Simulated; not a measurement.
Theory: DFT PBE, scalar-relativistic, plane waves, PAW. All cells share a 420 eV cutoff and Γ-centred k meshes spaced about 0.3 Å⁻¹ or finer (0.25 for metals, 2π included). No spin polarisation.

These are static total energies at zero pressure.

Two relaxed structures of Si₄Mo:

A.

```cif
data_structure
_symmetry_space_group_name_H-M 'Immm'
_symmetry_Int_Tables_number 71
_cell_length_a 4.6387
_cell_length_b 5.3407
_cell_length_c 6.5114
_cell_angle_alpha 90.000
_cell_angle_beta 90.000
_cell_angle_gamma 90.000
_cell_volume 161.31
loop_
_atom_site_label
_atom_site_type_symbol
_atom_site_symmetry_multiplicity
_atom_site_Wyckoff_symbol
_atom_site_fract_x
_atom_site_fract_y
_atom_site_fract_z
_atom_site_occupancy
Si1 Si 8 l 0.00000 0.72479 0.32303 1
Mo1 Mo 2 a 0.00000 0.00000 0.00000 1
```

B.

```cif
data_structure
_symmetry_space_group_name_H-M 'I4/mmm'
_symmetry_Int_Tables_number 139
_cell_length_a 3.3308
_cell_length_b 3.3308
_cell_length_c 12.6545
_cell_angle_alpha 90.000
_cell_angle_beta 90.000
_cell_angle_gamma 90.000
_cell_volume 140.39
loop_
_atom_site_label
_atom_site_type_symbol
_atom_site_symmetry_multiplicity
_atom_site_Wyckoff_symbol
_atom_site_fract_x
_atom_site_fract_y
_atom_site_fract_z
_atom_site_occupancy
Si1 Si 4 e 0.00000 0.00000 0.40174 1
Si2 Si 4 e 0.50000 0.50000 0.29008 1
Mo1 Mo 2 a 0.00000 0.00000 0.00000 1
```

Question: Which would you expect to be lower, and how large is the difference?

Answer: B is lower, by 75 meV/atom. A has space group Immm (No. 71), 16.1 Å³/atom and no gap on its mesh; B has space group I4/mmm (No. 139), 14.0 Å³/atom and no gap. Counting Si atoms around Mo (those within 1.25 times the shortest such distance or 1.15 times the sum of covalent radii; a plus sign parts nearer from farther groups), A has Mo 4+8 and B has Mo 10. A and B both hold Si–Si bonds in all directions. The denser one is the lower, and pressure would at first widen the difference. Even the lower one lies +0.06 eV/atom against the reference forms of the elements (uncorrected), so neither is stable at this level. Both come from trial cells of a structure search.

Trial moments fell under 0.15 μB along the way in Immm and I4/mmm; another start might hold them. With atoms moved at random, A and B came back.

The preference for B probably reflects how each structure balances Si–Si against Mo–Si bonding. B stacks square layers in a bcc-like sequence and keeps the tenfold Mo environment of molybdenum disilicide, with extra silicon between the Mo-centred slabs. Its Mo d–Si p bonding is thus spread over nearly equal contacts, while the added silicon gives up directional tetrahedral bonding for denser, multicentre bonding. A instead holds silicon in a more open network built from rectangles, whose right angles strain sp³-type bonds, and only four of its Mo–Si contacts are short. The larger total count around Mo in A therefore doesn't mean stronger bonding.

The positive energy against the elements fits the known Mo–Si system, where the disilicide is the most silicon-rich stable compound. Since that phase lies below the elements, separation into disilicide and silicon should be favoured even more strongly than separation into the elements. The return after random displacements suggests local minima within these cells, but doesn't exclude instabilities that need a larger cell.

Wall times, where recorded: PBE single point (2 runs, 5 atoms), 17 to 20 s each on one thread; PBE cell relaxation (2 runs, 5 atoms), 64 s to 2.5 min each on one thread; PBE phonon run, 3.8 min on 3 threads. They ran on Intel Xeon at 2.7 GHz. Launch command of the longest: `dft run input.yaml --threads 3 --pin off --max-ram 7680MiB --backend cpu --events-out ev --progress --plain --runs-dir out`. This isn't a like-for-like benchmark. The hosts were shared, so the times are rough. The program was a development build.
